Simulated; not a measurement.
MgF2 in the fluorite structure, relaxed with r2SCAN in a PAW code. It is cubic, Fm-3m (No. 225); a = 4.923 Å in the conventional setting, 9.94 Å³ an atom. Around Mg lie 8 F at 2.13 Å; around F lie 4 Mg at 2.13 Å.

The axes x, y and z are those of this cell:
```
Mg F
1.0
     0.00000    2.46134    2.46134
     2.46134    0.00000    2.46134
     2.46134    2.46134    0.00000
Mg F
1 2
Direct
  0.00000 0.00000 0.00000
  0.25000 0.25000 0.25000
  0.75000 0.75000 0.75000
```

Unstrained: The PBE gap is indirect, 6.496 eV (X to Γ), below the direct gap of 7.168 eV at Γ. With r2SCAN the valence top lies at X and the conduction bottom at Γ, 7.339 eV higher; the smallest vertical gap, at Γ, is 8.028 eV. The HSE06 gap is indirect, 8.705 eV (X to Γ), below the direct gap of 9.412 eV at Γ. Meshes: PBE 10×10×10, r2SCAN 10×10×10, HSE06 6×6×6. Strains are changes of length per length, and xy shears are angles. After each strain the atoms were relaxed again with r2SCAN within the symmetry that the strain leaves, so tilts or polar shifts that break it weren't tested; points keep the names that they have in the unstrained zone. No spin polarisation. The prototype was imposed, so other structures may be more stable.

Task: Estimate what uniaxial +2.36 % along z, other directions held does to the gap.

Result: PBE: the gap goes from 6.496 to 6.264 eV (-0.232 eV). r2SCAN: the gap goes from 7.339 to 7.105 eV (-0.234 eV). HSE06: the gap goes from 8.705 to 8.463 eV (-0.242 eV). The r2SCAN energy rises by 5.0 meV an atom.

Task: Apply isotropic -4.22 % on every length. How far does the gap move, against the unstrained cell?

Result: PBE: the gap goes from 6.496 to 7.447 eV (+0.951 eV); the edges go from X → Γ to (-0.010, 0.495, 0.495) → Γ. r2SCAN: the gap goes from 7.339 to 8.302 eV (+0.963 eV). HSE06: the gap goes from 8.705 to 9.724 eV (+1.019 eV); the edges go from X → Γ to (-0.010, 0.495, 0.495) → Γ. The r2SCAN energy rises by 68.6 meV an atom.

Task: One strain changed the r2SCAN stress by xx +0.28, yy +0.28, zz +0.22, xy +0.66 GPa (compression positive) and the gap by +0.015 eV (PBE), +0.017 eV (r2SCAN), +0.017 eV (HSE06). Which kind of strain was it, and roughly how large?

Result: Xy shear, engineering strain (angle) -5.33 %. The pattern of the stress gives the kind; the size needs the stiffness, so it is an estimate.

Where an edge lies off the special points, it is a point of the mesh or the k point where a search put PBE's edge or least direct gap, reused for the other functionals, whose own edges may lie a little apart.

Coordinates of k points refer to the reciprocal vectors of the primitive cell of the runs.

The meshes of the hybrids are coarse, so their gaps aren't converged to the digits shown.

Wall-clock times with 3 atoms in the input: PBE single point (4 runs), 0.5 to 1.1 s each; r2SCAN single point (4 runs), 0.9 to 2.7 s each; HSE06 single point (4 runs), 8.7 to 14 s each. They ran on 4 threads of Arm Neoverse V1 or Arm Neoverse V2. Launch command of the longest: `dft run input.yaml --threads 4 --pin off --max-ram 3686MiB --backend cpu --events-out ev --progress --plain --runs-dir out`. Each time covers all that its run computed. The hosts were shared with other jobs. The program was a development build.
